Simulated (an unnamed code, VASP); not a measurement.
**CuO in VASP and in the unnamed code**

File INCAR:

```
ALGO = Normal
EDIFF = 1E-7
ENCUT = 520
GGA = CA
ISIF = 2
ISMEAR = -1
LASPH = T
LCHARG = F
LDAU = T
LDAUJ = 0 0
LDAUL = 2 -1
LDAUPRINT = 1
LDAUTYPE = 2
LDAUU = 8 0
LMAXMIX = 4
LREAL = F
LWAVE = F
NBANDS = 25
NELM = 150
PREC = Accurate
SIGMA = 0.05
```

File KPOINTS:

```
k-points
0
Gamma
  10 10 6
```

POSCAR

```
CuO
1.0
    3.1795331000      0.0000000000      0.0000000000
   -1.5897665500      2.7535564400      0.0000000000
    0.0000000000      0.0000000000      4.4314907300
Cu O
2 2
Direct
    0.0000000000      0.0000000000      0.0000000000
    0.0000000000      0.0000000000      0.5000000000
    0.3333333333      0.6666666667      0.2500000000
    0.6666666667      0.3333333333      0.7500000000
```

Contents of input.yaml:

```yaml
crystal:
  lattice:
    - [3.1795331, 0.0, 0.0]
    - [-1.58976655, 2.75355644, 0.0]
    - [0.0, 0.0, 4.43149073]
  atoms:
    - { symbol: Cu, position: [0.0, 0.0, 0.0] }
    - { symbol: Cu, position: [0.0, 0.0, 0.5] }
    - { symbol: O, position: [0.3333333333, 0.6666666667, 0.25] }
    - { symbol: O, position: [0.6666666667, 0.3333333333, 0.75] }
hamiltonian:
  xc: lda
  pseudopotentials: { kind: paw }
  hubbard: { sites: [{ species: Cu, l: d, u_eff: 8.0 }] }
kpoints:
  mp_grid: { grid: [10, 10, 6] }
scf:
  occupations: { method: fermi_dirac, width: 0.05 }
  n_extra_bands: 10
output:
  forces: true
  stress: true
  eigenvalues: true
  dos: { projected: true, de: 0.05, nscf_kmesh: { grid: [15, 15, 9] } }
```

Measurements of this composition are mostly on another form, of space group No. 15.

Alike in both runs: functional LDA; k mesh 10 × 10 × 6; occupations fermi-dirac, width 0.05 eV; no spin polarisation; Hubbard terms Cu d U = 8.0 eV.

```csv
,VASP,unnamed code
version,VASP 6.6.1,unnamed code
potentials or method,"VASP PAW LDA potentials, release 64 (Cu, O)",unnamed-code PAW
plane-wave cutoff (eV),520,420
valence electrons in the cell,34,50
task,single point,projected density of states
```

|  | VASP | unnamed code | unnamed code less VASP |
| --- | --- | --- | --- |
| gap on the k mesh at the Fermi level (eV) | none | none | - |
| pressure (GPa) | -17.6 | -4.7 | +12.82 |
| largest component of the traceless stress (GPa) | 24.10 | 24.86 | +0.764 |

The programs project onto different local orbitals, so the same U acts differently. A gap of «none» marks a metal or a gap that the smearing closes. The two sets of potentials don't hold the same shells in valence.

Caveats: the run has no spin polarisation; U without spin polarisation on a metal has little footing; the pressure holds a Pulay correction of +1.0 GPa for the finite cutoff (unnamed code); the PAW data sets come from PBE, with cores solved anew for the run's functional, which leaves a small shift of forces and pressure (unnamed code); the density of states is complete only up to the lowest level of the last band computed (unnamed code).

Time and hardware:

|  | VASP | unnamed code |
| --- | --- | --- |
| wall time | not given | 7.2 s |
| run on | 1 core | 2 threads |
| processor | Intel Xeon 6975P-C (Granite Rapids) | Arm Neoverse V2 |
| launch command | `mpirun -np 1 vasp_std > vasp.out` | `dft run input.yaml --threads 2 --pin off --max-ram 5632MiB --backend cpu --events-out ev --progress --plain --runs-dir out` |

Each time is that of a single run on a host shared with other jobs, which can slow it. A run may also have computed things that aren't shown. The unnamed code was a development build.
